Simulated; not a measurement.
# LaGa (element-swapped structure): how the settings move a relaxation

Aim: see which settings change the result for LaGa (element-swapped structure), by how much, and at what cost.

Computed with an electronic-structure code (reference: DFT PBE, plane waves, PAW, scalar-relativistic, no spin polarisation, unless a step's input says otherwise).

**1. The system as given**

Symmetry: I4_1/amd, No. 141, tetragonal system. The conventional cell has a = 4.436 Å, b = 4.436 Å, c = 23.595 Å, α = 90.00°, β = 90.00°, γ = 90.00°. Ga (site symmetry 2mm) is surrounded by 2 Ga at 2.91 Å and 5 La at 3.21 to 3.24 Å. La (site symmetry 2mm) is surrounded by 7 Ga at 3.21 to 3.49 Å.

Structure file:

```
Ga La
1.0
     0.00000    4.43558    0.00000
     4.43558    0.00000    0.00000
     2.21779    2.21779  -11.79760
Ga La
4 4
Direct
  0.33500 0.33500 0.33000
  0.08500 0.58500 0.83000
  0.41500 0.91500 0.17000
  0.66500 0.66500 0.67000
  0.19900 0.19900 0.60200
  0.94900 0.44900 0.10200
  0.55100 0.05100 0.89800
  0.80100 0.80100 0.39800
```

**2. Baseline**

File input.yaml:

```yaml
crystal:
  lattice:
    - [0.0, 4.435577, 0.0]
    - [4.435577, 0.0, 0.0]
    - [2.217789, 2.217789, -11.797603]
  atoms:
    - { symbol: Ga, position: [0.335, 0.335, 0.33] }
    - { symbol: Ga, position: [0.085, 0.585, 0.83] }
    - { symbol: Ga, position: [0.415, 0.915, 0.17] }
    - { symbol: Ga, position: [0.665, 0.665, 0.67] }
    - { symbol: La, position: [0.199, 0.199, 0.602] }
    - { symbol: La, position: [0.949, 0.449, 0.102] }
    - { symbol: La, position: [0.551, 0.051, 0.898] }
    - { symbol: La, position: [0.801, 0.801, 0.398] }
  symmetry: { tolerance: 0.0003 }
kpoints:
  mp_grid: { grid: [4, 4, 4], shift: [0, 0, 0] }
magnetization:
  spin_polarized: false
scf:
  occupations: { method: fermi_dirac, width: 0.1145 }
hamiltonian:
  pseudopotentials: { kind: paw }
  xc: pbe
basis:
  ecutwfc: 420
output:
  forces: true
  stress: true
  eigenvalues: true
relax:
  max_steps: 40
  cell: {}
```

The run is started by

```
$ dft run input.yaml --threads 1 --pin off --max-ram 2560MiB --backend cpu --events-out ev --progress --plain --runs-dir out
```

**3. Changed: mp_grid.grid [6, 6, 6]**

input.yaml, as its differences from that of step 2:

```diff
@@ -16,3 +16,3 @@
 kpoints:
-  mp_grid: { grid: [4, 4, 4], shift: [0, 0, 0] }
+  mp_grid: { grid: [6, 6, 6], shift: [0, 0, 0] }
 magnetization:
```

**4. Changed: n_extra_bands 4**

input.yaml, as its differences from that of step 2:

```diff
@@ -21,2 +21,3 @@
   occupations: { method: fermi_dirac, width: 0.1145 }
+  n_extra_bands: 4
 hamiltonian:
```

**5. Changed: occupations.method tetrahedron, ecutwfc 500 eV, width left out**

input.yaml, as its differences from that of step 2:

```diff
@@ -20,3 +20,3 @@
 scf:
-  occupations: { method: fermi_dirac, width: 0.1145 }
+  occupations: { method: tetrahedron }
 hamiltonian:
@@ -25,3 +25,3 @@
 basis:
-  ecutwfc: 420
+  ecutwfc: "500 eV"
 output:
@@ -30,2 +30,6 @@
   eigenvalues: true
+  write_density: true
+  write_potential: true
+  elf: true
+  volumetric_format: npy
 relax:
```

**6. Changed: symmetry.detect false, preconditioner kerker_dos, ecutwfc 400 eV, tolerance left out**

input.yaml, as its differences from that of step 2:

```diff
@@ -14,3 +14,3 @@
     - { symbol: La, position: [0.801, 0.801, 0.398] }
-  symmetry: { tolerance: 0.0003 }
+  symmetry: { detect: false }
 kpoints:
@@ -21,2 +21,3 @@
   occupations: { method: fermi_dirac, width: 0.1145 }
+  mixing: { preconditioner: kerker_dos }
 hamiltonian:
@@ -25,3 +26,3 @@
 basis:
-  ecutwfc: 420
+  ecutwfc: "400 eV"
 output:
```

Q: Predict the outcome of this session. Wanted: for each run, ending; energy change; pressure; gap; force.

**Answer**, as computed:

| run | ending | energy change | pressure (GPa) | gap (eV) | force (eV/Å) | cycles | time |
| --- | --- | --- | --- | --- | --- | --- | --- |
| reference | converged | 0 | 0.0 | 0.00 | 0.00 | 37 | 2.3 min |
| 1: mp_grid.grid [6, 6, 6] | converged | -5.6 meV/atom | 0.0 | 0.00 | 0.01 | 37 | 4.1 min |
| 2: n_extra_bands 4 | converged | 0.0 meV/atom | 0.0 | 0.00 | 0.00 | 36 | 93 s |
| 3: occupations.method tetrahedron, ecutwfc 500 eV, width left out | converged | -3.8 meV/atom (σ→0) | 0.0 | 0.00 | 0.00 | 52 | 2.3 min |
| 4: symmetry.detect false, preconditioner kerker_dos, ecutwfc 400 eV, tolerance left out | converged | +0.2 meV/atom | 0.0 | 0.00 | 0.00 | 40 | 5.4 min |

Times don't compare one to one where runs were asked for different outputs or read a saved state (see the inputs); cycles may leave out searches for a lower state.

**Reading.** Run 4 ran under the cutoff that the potentials recommend, as the log warns, so basis error is mixed into its values.

The reference is no final answer either: its mesh is coarse for a cell with so small a gap or none.

Run times: 5 timed runs behind this (inputs of 8 atoms) took 93 s to 5.4 min of wall time each (median 2.3 min), on one thread of Intel Xeon Platinum 8259CL (Skylake/Cascade Lake). The hosts were shared, so the times are rough. The program was a development build.
